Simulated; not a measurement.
**Two states of NiSb**

```xyz
4
Lattice="5.5312 2.7656 2.7656 2.7656 5.5312 2.7656 2.7656 2.7656 5.5312" Properties=species:S:1:pos:R:3 pbc="T T T"
Ni    0.0000    0.0000    0.0000
Ni    5.5312    5.5312    5.5312
Sb    2.7656    2.7656    2.7656
Sb    8.2969    8.2969    8.2969
```

Single point with LDA, with U_eff = 5.85 eV on atom 1 d, U_eff = 5.85 eV on atom 2 d (all-electron-ortho-atomic projectors). Cutoff 420 eV, PAW datasets, 6×6×6 Γ-centred k mesh, fermi-dirac filling (width 0.1 eV).

State A: Ni1 up, Ni2 down (collinear spin). State B: Ni1 down, Ni2 down (collinear spin).

Q: Which state is lower, and how do they differ?

A: State B is lower by 28.8 meV an atom at zero smearing; in free energy at this smearing B lies -27.8 meV an atom from A.

```json
{"state": "A", "free energy (meV/atom)": "27.8", "largest moment in a small sphere (μB)": "0.82", "net moment (μB/cell)": "0.00", "gap on mesh (eV)": "metal", "pressure (GPa)": "-10.1", "largest force (eV/Å)": "0.35"}
{"state": "B", "free energy (meV/atom)": "0.0", "largest moment in a small sphere (μB)": "0.77", "net moment (μB/cell)": "1.18", "gap on mesh (eV)": "metal", "pressure (GPa)": "-11.1", "largest force (eV/Å)": "0.00"}
```

Origin: a known structure type with other elements, at an estimated volume, so it need not be a known compound. Caveats: the k mesh is coarse if the cell is a metal; atoms or cell far from equilibrium.

Time and hardware: of two timed runs behind this (inputs of 4 atoms), the shorter took 3 min of wall time and the longer 3.6 min, on one thread (processor not recorded). The program was a development build.
